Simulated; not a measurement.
The numbers come from plane-wave PAW DFT: PBE, no spin polarisation, 420 eV, 6×6×6 Γ-centred k points, fermi-dirac occupations (width 0.1 eV). Nothing was relaxed.

Computed maps in the lattice plane spanned by b (left to right, 4.42 Å, 13 points from zero) and c (bottom to top, 4.42 Å, 13 points from zero), 90° apart, at height 0.500 along a. The fields are smooth PAW ones with compensation charges, not the true ones near nuclei.

Valence density. Digits on a logarithmic scale: 0 up to 0.03 e/Å³, each further digit a factor of 1.6, 9 from 1.3 e/Å³ up:
```
0003699996300
1002478874200
3322456654223
7644579975446
9975799997579
9986999999689
9986999999689
9975799997579
7644579975446
3322456654223
1002478874200
0003699996300
0013799997310
```

ELF. Ten even steps from '0' (0.01) to '9' (0.82):
```
0002798897200
0000268862000
3200011110002
8720234432027
9961356653169
6881467764188
6881467764188
9961356653169
8720234432027
3200011110002
0000268862000
0002798897200
0003896698300
```

**Question.** The cell is CsHgF3. Which atoms lie within 0.2 Å of this plane, and where (fractions of b and c)?

**Answer.** Hg at (0.50, 0.50), F at (0.00, 0.50), F at (0.50, 0.00). The whole cell:
```xyz
5
Lattice="4.4182 0.0000 0.0000 0.0000 4.4182 0.0000 0.0000 0.0000 4.4182" Properties=species:S:1:pos:R:3 pbc="T T T"
Cs    0.0000    0.0000    0.0000
Hg    2.2091    2.2091    2.2091
F     0.0000    2.2091    2.2091
F     2.2091    0.0000    2.2091
F     2.2091    2.2091    0.0000
```

Origin: a known structure type with other elements, at an estimated volume, so it need not be a known compound.

The run behind this (5 atoms in its input) needed 24 s (wall time) on one thread (processor not recorded). The program was a development build.
